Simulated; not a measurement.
## Is this Mg2ZnO3 structure a true minimum?

The structure comes from a generated guess, relaxed at this level; another structure or a mixture of phases may lie lower.

Level of theory: DFT PBE, scalar-relativistic, plane waves, PAW. Cutoff 420 eV; k points 12×12×12 on the computed 6-atom cell (Γ-centred); Gaussian smearing, width 0.02 eV; no spin polarisation.

The cell below (6 atoms, space group I4/mmm (No. 139)) is relaxed within its symmetry.

```cif
data_structure
_symmetry_space_group_name_H-M 'P 1'
_symmetry_Int_Tables_number 1
_cell_length_a 6.7612
_cell_length_b 6.7612
_cell_length_c 6.7612
_cell_angle_alpha 154.105
_cell_angle_beta 154.105
_cell_angle_gamma 36.947
_cell_volume 58.87
loop_
_atom_site_label
_atom_site_type_symbol
_atom_site_fract_x
_atom_site_fract_y
_atom_site_fract_z
_atom_site_occupancy
Mg1 Mg 0.66561 0.66561 0.00000 1
Mg2 Mg 0.33439 0.33439 0.00000 1
Zn1 Zn 0.00000 0.00000 0.00000 1
O1 O 0.16834 0.16834 0.00000 1
O2 O 0.83166 0.83166 0.00000 1
O3 O 0.50000 0.50000 0.00000 1
```

For the test a repeat of it with 12 atoms (edges 4.28, 4.28, 6.76 Å) was strained at random (σ = 1.5 % a component), the atoms were moved at random (σ = 0.05 Å), and all was relaxed again on a coarse 4×4×4 mesh (in the run’s order of axes) with 0.10 eV smearing, with no symmetry imposed.

Question: What happens?

Answer: It returns, within 1 meV/atom of the unmoved cell on that mesh and with the same symmetry when read at 0.1 Å. No instability shows in this cell; modes of other wave vectors, which need another repeat, aren't tested.

Wall time of the runs, where recorded: PBE single point (12 atoms), 3.8 s; PBE cell relaxation (2 runs, 6 to 12 atoms), 18 to 78 s each. They ran on one thread of Intel Xeon 6975P-C (Granite Rapids). Launch command: `dft run input.yaml --threads 1 --pin off --max-ram 2560MiB --backend cpu --events-out ev --progress --plain --runs-dir out`. Each time covers all that its run computed. The hosts were shared with other jobs. The program was a development build.
